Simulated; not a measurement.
# Ce2O2S-type Gd2SeO2

The computed numbers are results of PBE, scalar-relativistic (collinear spin) in a plane-wave PAW code at 420 eV, 8×4×4 k-mesh, Gaussian smearing of 0.05 eV; PAW files: the program's generated set soft_2.

```cif
data_structure
_symmetry_space_group_name_H-M 'P 1'
_symmetry_Int_Tables_number 1
_cell_length_a 3.9055
_cell_length_b 7.8069
_cell_length_c 6.9107
_cell_angle_alpha 90.002
_cell_angle_beta 90.000
_cell_angle_gamma 120.017
_cell_volume 182.44
loop_
_atom_site_label
_atom_site_type_symbol
_atom_site_fract_x
_atom_site_fract_y
_atom_site_fract_z
_atom_site_occupancy
Gd1 Gd 0.33350 0.33350 0.28993 1
Gd2 Gd 0.66650 0.16650 0.71007 1
O1 O 0.33323 0.33323 0.62545 1
O2 O 0.66677 0.16677 0.37455 1
Se1 Se 0.00000 0.00000 0.00000 1
Gd3 Gd 0.33350 0.83350 0.28993 1
Gd4 Gd 0.66650 0.66650 0.71007 1
O3 O 0.33323 0.83323 0.62545 1
O4 O 0.66677 0.66677 0.37455 1
Se2 Se 0.00000 0.50000 0.00000 1
```

The start was a prototype's sites filled with these elements; the Crystallography Open Database holds the compound in this structure.

Magnetic state: antiferromagnetic, site spin moments Gd 6.79, -6.79 μB.

Question: Which orbitals make up the states within about 0.6 eV of each band edge?

Answer: Valence edge: Se 4p 76 %, Gd 5d 9 %, O 2p 9 %. Conduction edge: Gd 4f 96 %. Shares are among the projected shells; the gap is 1.68 eV.

Density of states (tetrahedra, averaged over 0.4 eV; states/eV per cell of 10 atoms; energy in eV from the Fermi level; projections on Löwdin-orthogonalised atomic orbitals, summed over sites):

```csv
E,total,Gd 4f up,Gd 4f down,O 2p,Gd 5d up,Gd 5d down,Se 4p
-5.65,0.1,0.0,0.0,0.0,0.0,0.0,0.0
-5.25,6.5,0.3,0.3,3.6,0.6,0.6,0.6
-4.85,9.8,1.0,1.0,5.3,0.8,0.8,0.4
-4.45,30.1,7.0,7.0,11.9,1.4,1.4,0.7
-4.05,54.0,22.1,22.1,5.7,1.0,1.0,1.8
-3.65,15.0,2.9,2.9,5.5,0.8,0.8,1.6
-3.25,8.9,1.0,1.0,4.2,0.5,0.5,1.3
-2.85,9.2,0.6,0.6,5.4,0.4,0.4,1.6
-2.45,9.4,0.3,0.3,3.0,0.5,0.5,4.4
-2.05,8.8,0.3,0.3,2.2,0.3,0.3,5.0
-1.65,5.3,0.1,0.1,0.8,0.3,0.3,3.6
-1.25,2.4,0.1,0.1,0.2,0.1,0.1,1.8
-0.85,0.6,0.0,0.0,0.0,0.0,0.0,0.5
-0.45,0.0,0.0,0.0,0.0,0.0,0.0,0.0
-0.05,0.0,0.0,0.0,0.0,0.0,0.0,0.0
0.35,0.0,0.0,0.0,0.0,0.0,0.0,0.0
0.75,1.3,0.6,0.6,0.0,0.1,0.1,0.0
1.15,66.4,31.9,31.9,0.6,0.6,0.6,0.4
1.55,2.2,1.0,1.0,0.1,0.0,0.0,0.0
1.95,0.7,0.1,0.1,0.1,0.3,0.3,0.0
2.35,3.3,0.2,0.2,0.4,1.1,1.1,0.0
2.75,5.7,0.2,0.2,0.8,1.9,1.9,0.1
3.15,4.4,0.1,0.1,0.3,1.7,1.7,0.1
3.55,6.0,0.0,0.0,0.3,2.3,2.3,0.2
3.95,9.3,0.0,0.0,0.4,3.6,3.6,0.3
4.35,12.6,0.0,0.0,0.6,4.6,4.6,0.3
4.75,11.2,0.0,0.0,0.7,3.9,3.9,0.3
5.15,8.2,0.0,0.0,0.5,2.9,2.9,0.2
```

Formal charges Gd³⁺, O²⁻, Se²⁻ leave Gd³⁺ with an open 4f⁷ shell. A part-filled shell gives a gap only if something splits it: here on each such atom exchange fills one spin channel and leaves the other empty, so the half-filled shell acts almost as a closed one, and the gap is 1.68 eV.

Without a U the empty f levels lie too low, so this edge is partly the functional's doing; with a U it could pass to the Gd d band and the gap widen.

Hund's first rule gives Gd³⁺ with 7 f electrons 7 unpaired spins, a spin moment of 7 μB; the run has 6.79 μB on Gd (atomic spheres) and 7.13 f electrons on orthogonalised orbitals. The moment is close to the ion's, so in this run the shell is localised and nearly fully polarised.

Semilocal functionals without a U place occupied f levels too high and empty ones too low, so gaps that touch them come out too small. Scalar-relativistic only: spin–orbit splittings of the heavy atoms' levels are missing. The run wasn't fully tested for a lower electronic state. Site moments are of spin, integrated over atomic spheres.

Cost: the run behind this (10 atoms in its input, 2 SCF iterations) took 3.2 min (wall time) on 4 threads of Arm Neoverse V1, with a peak memory of 3.2 GiB. Launch command: `dft run input.yaml --threads 4 --pin off --max-ram 8192MiB --backend cpu --events-out ev --progress --plain --runs-dir out`. The host was shared with other jobs. The program was a development build.
